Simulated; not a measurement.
Input

```yaml
crystal:
  lattice:
    - [2.286848805, 0.0, 0.0]
    - [0.0, 2.286848805, 0.0]
    - [0.0, 0.0, 2.286848805]
  atoms:
    - { symbol: Co, position: [0.0, 0.0, 0.0], spin: 1.7 }
hamiltonian:
  xc: rpbe
  pseudopotentials:
    kind: paw
    paw:
      Co: "pseudopotentials/Co.paw"
basis:
  ecutwfc: 420
  fft_grid_basis: typed
kpoints:
  mp_grid: { grid: [14, 14, 14], shift: [0, 0, 0] }
magnetization:
  spin_polarized: true
scf:
  occupations: { method: fermi_dirac, width: 0.05 }
relax:
  max_steps: 60
  f_tol: 0.01
  cell: {}
```

Output

```
Engine: dft, aarch64-unknown-linux-gnu
Pseudopotentials: kind: paw
Pseudopotential: Co, paw, valence charge 17, recommended cutoff 420 eV (normal) 
Functional definition: RPBE
  parameter kappa = 0.804
  parameter beta = 0.06672455060314922
  exchange = rpbe_x(kappa = kappa, mu = beta*pi^2/3)
  correlation = pbe_c(beta = beta)
Crystal: 1 atoms, lattice volume = 11.959 Å³
Basis set: ecut = 420 eV, 251 PW (Γ), exchange–correlation on 32×32×32 points (8 copies of the dense FFT grid, shifted against one another)
Bands: 14, of which v1, the nominal top of the filled ones, is band 9 counted from 1 (8 counted from 0)
Symmetry: 48 space group operations
Space group: Pm-3m (ITA 221), of the structure as read, at distance tolerance 2.3e-5 Å
Magnetic group: BNS 221.92 (UNI 1594), of the structure as read, at distance tolerance 2.3e-5 Å
k-points: 120 of 2744
Non-local potential: Co, projectors of the file, l = 0: 3, l = 1: 2, l = 2: 3, l = 3: 1
PAW form: soft (Blöchl's): semilocal exchange-correlation on the pseudo side does not see the compensation charge
PAW frozen core: Co, regenerated for the run's functional, and the local potential with it (the file was generated under x = pbe(κ = 0.804, μ = 0.2195149727645171), c = pbe(β = 0.06672455060314922))
PAW one-centre angular grid: Co, 590 points (default); XC on 64 Gauss nodes
Initial density: superposition of atomic densities (chi_scale 0.1, normalization cell)
Starting moments: Σ|m| = 1.7 μB on 1 of 1 site
Initial wavefunctions: pseudopotential atomic-orbital guess
Functional: x = rpbe, c = pbe(β = 0.06672455060314922)
SCF iter   1: F=—  HF=-5129.471967 eV  |F-HF|=—  |Δ(HF+E_count)|=         —  Δρ=9.05e-2 (↑1.56e-2 ↓9.05e-2)  dr2=5.67e-1  dr2_m=2.29e-1  M=1.788 μB ∫|m|=1.814 μB  β_m=0.30  ethr=3.10e-3  ⟨swp⟩=5.2  Hψ=16775  notcnv=0
Mixer restart at iter 1: flushing history
SCF iter   2: F=—  HF=-5129.416239 eV  |F-HF|=—  |Δ(HF+E_count)|=   5.57e-2  Δρ=3.90e-2 (↑3.27e-2 ↓3.90e-2)  dr2=1.10e-2  dr2_m=1.34e-1  M=1.777 μB ∫|m|=1.812 μB  β_m=0.39  ethr=3.10e-3  ⟨swp⟩=2.0  Hψ=6414  notcnv=0  defer=99
SCF iter   3: F=—  HF=-5129.867589 eV  |F-HF|=—  |Δ(HF+E_count)|=         —  Δρ=4.20e-2 (↑4.20e-2 ↓3.23e-2)  dr2=1.42e-2  dr2_m=1.45e-1  M=1.872 μB ∫|m|=1.922 μB  β_m=0.39  ethr=6.47e-5  ⟨swp⟩=2.2  Hψ=6022  notcnv=0  defer=105
Mixer restart at iter 3: flushing history
SCF iter   4: F=—  HF=-5130.056240 eV  |F-HF|=—  |Δ(HF+E_count)|=   1.89e-1  Δρ=2.36e-2 (↑2.36e-2 ↓1.63e-2)  dr2=1.01e-2  dr2_m=4.06e-2  M=1.838 μB ∫|m|=1.898 μB  β_m=0.63  ethr=6.47e-5  ⟨swp⟩=2.4  Hψ=6091  notcnv=0  defer=103
...
SCF iter   3: F=—  HF=-5130.300936 eV  |F-HF|=—  |Δ(HF+E_count)|=  9.60e-10  Δρ=1.03e-6 (↑1.03e-6 ↓5.14e-7)  dr2=1.29e-10  dr2_m=1.23e-11  M=1.899 μB ∫|m|=1.999 μB  β_m=0.53  ethr=2.80e-12  ⟨swp⟩=2.0  Hψ=4947  notcnv=0
SCF iter   4: F=—  HF=-5130.300936 eV  |F-HF|=—  |Δ(HF+E_count)|=  6.28e-11  Δρ=5.80e-7 (↑2.52e-7 ↓5.80e-7)  dr2=4.73e-11  dr2_m=5.72e-12  M=1.899 μB ∫|m|=1.999 μB  β_m=0.76  ethr=1.00e-12  ⟨swp⟩=2.7  Hψ=5514  notcnv=0
SCF iter   5: F=—  HF=-5130.300936 eV  |F-HF|=—  |Δ(HF+E_count)|=  1.67e-10  Δρ=3.41e-7 (↑7.31e-8 ↓3.41e-7)  dr2=1.13e-11  dr2_m=3.16e-12  M=1.899 μB ∫|m|=1.999 μB  β_m=0.88  ethr=1.00e-12  ⟨swp⟩=2.0  Hψ=4031  notcnv=0
SCF iter   6: F=—  HF=-5130.300936 eV  |F-HF|=—  |Δ(HF+E_count)|=  4.64e-11  Δρ=4.69e-8 (↑6.12e-9 ↓4.69e-8)  dr2=1.97e-13  dr2_m=7.05e-14  M=1.899 μB ∫|m|=1.999 μB  β_m=0.91  ethr=1.00e-12  ⟨swp⟩=1.3  Hψ=3634  notcnv=0
SCF iter   7: F=-5130.300936 eV  HF=-5130.300936 eV  |F-HF|=1.82e-12  |Δ(HF+E_count)|=  9.09e-13  Δρ=6.25e-9 (↑6.25e-9 ↓3.72e-9)  dr2=2.16e-15  dr2_m=7.77e-16  M=1.899 μB ∫|m|=1.999 μB  ethr=1.00e-12  ⟨swp⟩=3.1  Hψ=11125  notcnv=0
SCF 7 converged in 7 iterations: F = -5130.300936 eV  dr2 = 2.16e-15
relax step   7: F+E_penalty+E_count = -5130.30093575 eV  Δ(F+E_penalty+E_count) = -3.609e-5 eV  max|allowed force component| = 0.000e0 eV/Å  Δτ_max = 0.0000 Å  P = +0.022 GPa  Ω = 13.236 Å³  stress off target by 2.24e-2 GPa  SCF on the basis re-selected at this cell (its energy is not comparable with the rows above)  (7 SCF iters)
basis re-selected at this cell: Δ(F+E_penalty+E_count) = -3.609e-5 eV, ΔP = -0.005 GPa vs the last step (what re-selecting the basis moved, of the pressure what is left beyond the Pulay correction that the steps carried, after the strain that the cell walked since its last selection, with what the two solves' SCF thresholds leave and, on support functions, any second-order correction that the steps lacked; it is no measure of the basis error at this ecutwfc). This SCF's stress stands 2.24e-2 GPa from its target on what of the cell is left free (relax.cell.stress_tol is 5.00e-2 GPa) and its largest allowed force component is 0.00e0 eV/Å (relax.f_tol is 1.00e-2 eV/Å): within both
SCF converged after 7 iterations
Magnetization: 1.8988 μB (9.4494 up, 7.5506 down)
Absolute magnetization: 1.9990 μB (∫|ρ↑−ρ↓|, with the PAW one-centre terms)
Spin contamination: 0.0276 ħ² per cell (⟨S²⟩ above its minimum at these occupations)
Per-site moments (μB) at R_I (Å): [(1.9309649253343675, 0.9757671821483803)]
Free energy (F): -5130.300936 eV
Harris-Foulkes:  -5130.300936 eV  (|F-HF|=1.82e-12)
Internal energy: -5130.287502 eV  (E = F + TS)
E sigma→0 (E₀):  -5130.294219 eV
Entropy (-TS):   -0.013433 eV (-13.433 meV/atom)
Fermi energy:    15.069566 eV
--- Per-component energies (eV) ---
  E_band       = -308.456028
  E_kinetic    = 451.627017
  E_local      = -3204.479638  (includes V_loc(G=0)·N_el)
  E_nonlocal   = 457.325529
  E_hartree    = 1341.540598
  E_xc         = -157.656060
  E_vxc        = -202.971813  (∫ρ·V_xc dr)
  E_paw        = -1522.841887  (= ΣΔE_a)
  E_vpaw       = -493.038388  (= ΣTr[D̂ρ^β])
  E_aug_tail   = 0.000066  (compensation charges beyond the density's cutoff)
  E_ewald      = -2495.756809
  E_core_change = -0.046320  (= ΣΔE_core)
  E_smearing   = -0.013433  (= −TS)
  E_closure    = -0.000000  (closes the sum)
  Σ components = -5130.300936   (vs F -5130.300936, Δ=0.00e0)
--- Forces (eV/Å), atoms counted from 1 ---
  atom   1  Co     0.00000000     0.00000000     0.00000000
  max |Σ_I F_I| component: 4.42e-32 eV/Å
--- Stress (GPa, compression-positive) ---
        0.022373       0.000000       0.000000
        0.000000       0.022373       0.000000
        0.000000       0.000000       0.022373
  P = ⅓ Tr σ = 0.0224 GPa (0.224 kbar)
--- Relaxed structure (5 steps of the walk, 5 accepted, 2 SCFs on fresh bases) ---
  F+E_penalty+E_count = -5130.30093575 eV   max|allowed force component| = 0.000e0 eV/Å   (the final SCF, on the basis selected at the relaxed cell)
  cell:  # Å, volume = 13.2363 Å³
    - [2.3654961991475885, 6.46992090692587e-35, -5.135813185032629e-34]
    - [-6.369612055655708e-35, 2.3654961991475885, 3.851859888774472e-34]
    - [-5.135813185032629e-34, 3.851859888774472e-34, 2.3654961991475885]
  atoms:
    - { symbol: Co, position: [0.0, 0.0, 0.0] }
```

Time and hardware: the RPBE relaxation behind this needed 10 s (wall time) on 2 threads (processor not recorded). The program was a development build.
